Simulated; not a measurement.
All-electron DFT: Be₂V

System: Be₂V placed on the sites of a rock-salt lattice with a pair of atoms on one site (a generated, not necessarily known, phase), then sheared and rattled, one atom being moved towards a neighbour.

Level of theory: PBE (all-electron LAPW, scalar relativity, no spin–orbit coupling, point nuclei). Occupations are Fermi–Dirac at 0.15 eV on a coarse k-mesh, 3×3×3 Γ-centred; the results hold for that mesh. In metals such a mesh can move stress, forces and moments by their own size. No spin polarisation. So it leaves out the moments that atoms of V often carry. Atoms are numbered as listed.

Lattice vectors (Å):
```
-2.7155 -0.1097  2.6234
 0.1602  2.6547  2.6739
-2.5974  2.4861  0.0083
```

| atom | x | y | z (fractional) |
| --- | --- | --- | --- |
| V1 | 0.7677 | 0.7958 | 0.3284 |
| Be2 | 0.1494 | 0.2306 | 0.7104 |
| Be3 | 0.3544 | 0.3917 | 0.9605 |

Task: Predict the output of the run.

Result: 
Forces in eV/Å:
```
V1    0.538  0.549 -0.156
Be2   1.238 -1.271 -1.183
Be3  -1.776  0.721  1.339
```

Stress xx yy zz yz xz xy in GPa, positive in compression: 1.65 -2.63 -5.47 -4.33 3.31 2.33.

The all-electron E − TS, for this scheme is -26633.028 eV. The pressure is -2.15 GPa. The largest force is 2.338 eV/Å.
